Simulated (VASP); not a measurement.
Wanted: the native input for a VASP 6.6.1 run.

| Quantity | Value |
| --- | --- |
| Task | work function |
| Functional | PBE |
| Potentials or basis | VASP PAW PBE potentials, release 64 (Nb_sv) |
| Cutoff | 520 eV |
| k mesh | 12 × 12 × 1 |
| Occupations | methfessel-paxton, width 0.1 eV |
| Spin | no spin polarisation |
| Further INCAR settings | ALGO = Normal; EDIFF = 1e-07 |

The structure of Nb lies in POSCAR:

```
Nb                                      
1.0
    3.3100000000      0.0000000000      0.0000000000
    0.0000000000      3.3100000000      0.0000000000
    0.0000000000      0.0000000000     31.5500000000
  Nb            
    11
Direct
     1.0000000000000000    1.0000000000000000    0.2442825734888222
     0.5000000000000000    0.5000000000000000    0.2898502344374542
     0.0000000000000000    0.0000000000000000    0.3419972816679839
     0.5000000000000000    0.5000000000000000    0.3962715723743139
     0.0000000000000000    0.0000000000000000    0.4469492733598903
     0.5000000000000000    0.5000000000000000    0.5000000000000000
     0.0000000000000000    1.0000000000000000    0.5530507266401096
     0.5000000000000000    0.5000000000000000    0.6037284276256861
     0.0000000000000000    0.0000000000000000    0.6580027183320161
     0.5000000000000000    0.5000000000000000    0.7101497655625459
     0.0000000000000000    0.0000000000000000    0.7557174265111778
```

The cell was built by a generator and needn't be a form met in nature.

One way to write it, as run:

INCAR

```
ALGO = Normal
EDIFF = 1E-7
ENCUT = 520
GGA = PE
ISIF = 2
ISMEAR = 1
KPAR = 8
LASPH = True
LCHARG = True
LREAL = False
LVACPOTAV = True
LVHAR = True
LWAVE = False
NELM = 100
PREC = Accurate
SIGMA = 0.1
```

KPOINTS

```
k-points
0
Gamma
  12 12 1
```

Potentials or basis: VASP PAW PBE potentials, release 64 (Nb_sv).

Command:

```bash
$ cat potpaw_PBE.64/Nb_sv/POTCAR > POTCAR
$ mpirun -np 8 vasp_std > vasp.out
```

It gave:

```
Largest force          : 0.009 eV/Å
Band gap on the k mesh : none (metal or under the smearing width)
```

It took 11 min on 8 MPI ranks on Intel(R) Xeon(R) Platinum 8559C (Emerald Rapids), with other jobs on the host, peak memory 0.79 GiB a rank.
